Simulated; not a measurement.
These are results of DFT PBE, scalar-relativistic, plane waves, PAW, and for the lanthanide a 4f-in-core norm-conserving potential, in the program, not measurements. Settings: cutoff 770 eV, Γ-centred meshes spaced at most about 0.3 Å⁻¹, and about 0.25 Å⁻¹ or finer for metals (2π included), Gaussian smearing. No spin polarisation.

All energies are static (0 K, no zero-point motion).

Two relaxed structures of Er₂O:

A. Space group P4_2/mmc (No. 131), tetragonal, a = 3.658 Å, c = 11.748 Å. Er has 2 O at 2.17 Å and 9 Er at 3.50–3.66 Å; O has 4 Er at 2.17 Å.

B. Space group I4/mmm (No. 139), tetragonal, a = 3.098 Å, c = 11.497 Å. Around Er lie 4 O at 2.66 Å, 5 Er at 3.03–3.10 Å and 4 Er at 3.49 Å; around O lie 8 Er at 2.66 Å and 4 O at 3.10 Å.

Task: Which form is favoured at zero pressure, and by what margin per atom?

Result: A is lower, by 0.55 eV/atom. A has space group P4_2/mmc (No. 131), 26.2 Å³/atom and no gap on its mesh; B has space group I4/mmm (No. 139), 18.4 Å³/atom and no gap. Counting O atoms around Er (those within 1.25 times the shortest such distance or 1.15 times the sum of covalent radii, 1.27 where that leaves under three), A has Er 2 and B has Er 4. The lower one is the more open, so pressure narrows the difference. Both come from invented guesses. The lowest form computed isn't among them: it has the anti-cadmium iodide type, space group P-3m1 (No. 164), 19.6 Å³/atom and lies 61 meV/atom below the best shown.

Cells relaxed within their symmetry can be saddle points. Some candidate types were left out of the draw beforehand, so a known form may be missing.

The lanthanide is trivalent by construction, without f bands, f moments or other valences.
